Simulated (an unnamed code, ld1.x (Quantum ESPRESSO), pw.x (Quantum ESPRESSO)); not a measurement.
# Equation-of-state test of one PAW potential (calcium (Ca))

```json
{"Element": "calcium", "Generator": "ld1.x (Quantum ESPRESSO) 7.5", "Type": "PAW", "Functional": "PBE", "Relativity": "scalar-relativistic", "Frozen core": "[Ne]", "Valence charge": "10", "Reference configuration": "3s2 3p6 3d0 4s2 4p0", "Partial waves": "3s (bound): rcut 1.55, rcutus 2.00 bohr; 4s (bound): rcut 1.55, rcutus 2.00 bohr; 3p (bound): rcut 2.20, rcutus 2.50 bohr; 4p (bound, empty): rcut 2.20, rcutus 2.50 bohr; 3d (bound, empty): rcut 3.40, rcutus 3.70 bohr; 3d channel at 0.5 Ry: rcut 3.40, rcutus 3.70 bohr", "Local potential": "all-electron potential smoothed inside 1.55 bohr (lloc = -1)", "Core correction": "Bessel-smoothed model core inside 1.45 bohr", "Augmentation charge": "GAUSS, radius 1.60 bohr"}
```

Atomic tests: configuration tests: test run stopped at test 5 of 7 (negative rho); lowest eigenvalue of the overlap operator: -2.67 (p channel); it is negative, so in a basis up to 400 Ry S is not positive definite.

Crystal test: fcc Ca in pw.x 7.5, no spin, 10³ k-points, Fermi–Dirac smearing 0.01 Ry, cutoffs 40/320 Ry. The lattice is a test structure that the element need not adopt, and mesh and smearing are coarse.

pw.x input:

```
&control
  calculation='scf', prefix='x', pseudo_dir='./', outdir='./tmp', tstress=.true., disk_io='none'
/
&system
  ibrav=0, nat=1, ntyp=1, ecutwfc=40, ecutrho=320, nbnd=12,
  occupations='smearing', smearing='fd', degauss=0.01
/
&electrons
  conv_thr=1e-09, mixing_beta=0.4, electron_maxstep=70
/
ATOMIC_SPECIES
Ca 1.0 Ca.UPF
CELL_PARAMETERS angstrom
  0.00000000 2.76486714 2.76486714
  2.76486714 0.00000000 2.76486714
  2.76486714 2.76486714 0.00000000
ATOMIC_POSITIONS crystal
Ca 0.0000 0.0000 0.0000
K_POINTS automatic
10 10 10 0 0 0
```

```bash
pw.x < Ca.scf.in > Ca.scf.out
```

Problem. How does the run end?

Solution. Failed (cdiaghg: S matrix not positive definite). The atomic test gives a lowest overlap eigenvalue of -2.67 in the p channel. The ghost test of this file was not conclusive. Its overlap operator is not positive definite. Atomic configuration tests: test run stopped at test 5 of 7 (negative rho). The log shows:

```
Message from routine setup:
     using ibrav=0 with symmetry is DISCOURAGED, use correct ibrav instead
     lattice parameter (alat)  =       7.3890  a.u.
     unit-cell volume          =     285.2656 (a.u.)^3
     number of electrons       =        10.00
     number of Kohn-Sham states=           12
     kinetic-energy cutoff     =      40.0000  Ry
     charge density cutoff     =     320.0000  Ry
     scf convergence threshold =      1.0E-09
     Exchange-correlation= SLA  PW   PBX  PBC
     number of k points=    47  Fermi-Dirac smearing, width (Ry)=  0.0100
     iteration #  1     ecut=    40.00 Ry     beta= 0.40
     Error in routine cdiaghg (47):
     S matrix not positive definite
```
